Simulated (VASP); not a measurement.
CrI2:

```xyz
3
Lattice="0.0000 3.5951 3.5951 3.5951 0.0000 3.5951 3.5951 3.5951 0.0000" Properties=species:S:1:pos:R:3 pbc="T T T"
Cr    0.0000    0.0000    0.0000
I     1.7976    1.7976    1.7976
I     5.3927    5.3927    5.3927
```

Measurements of this composition are mostly on another form, of space group No. 36.

Base run:

* Program: VASP 6.6.1
* Functional: PBEsol
* Potentials or basis: VASP PAW PBE potentials, release 64 (Cr_pv, I)
* Cutoff: 520 eV
* k mesh: 5 × 5 × 5
* Occupations: gaussian, width 0.05 eV
* Spin: collinear spin, ferromagnetic start
* Starting moments: [3.0, 0.0, 0.0] μB
* Hubbard terms: Cr d U = 7 eV

Its results: pressure 1.6 GPa; site moments Cr +4.33; I -0.27 μB.

Question: The run is repeated on the same cell with these changes: further incar settings from ALGO = Normal; EDIFF = 1e-06; NBANDS = 24 to ALGO = Normal; EDIFF = 1e-07; NBANDS = 24; fixed moment from none to 3 μB. What comes out?

Answer: Pressure -1.1 GPa; site moments Cr +4.07; I -0.39 μB.

Caveats: the PAW data sets were made with another functional, which shifts forces and pressure a little; the total moment is fixed, so each spin has its own Fermi level (some runs).

Time and hardware: of two timed runs behind this (PBEsol+U single point; inputs of 3 atoms), the shorter took 71 s of wall time and the longer 82 s, on one MPI rank of AMD EPYC 7R43 (Zen 3). Launch command: `mpirun -np 1 vasp_std > vasp.out`. The hosts were shared, so the times are rough.
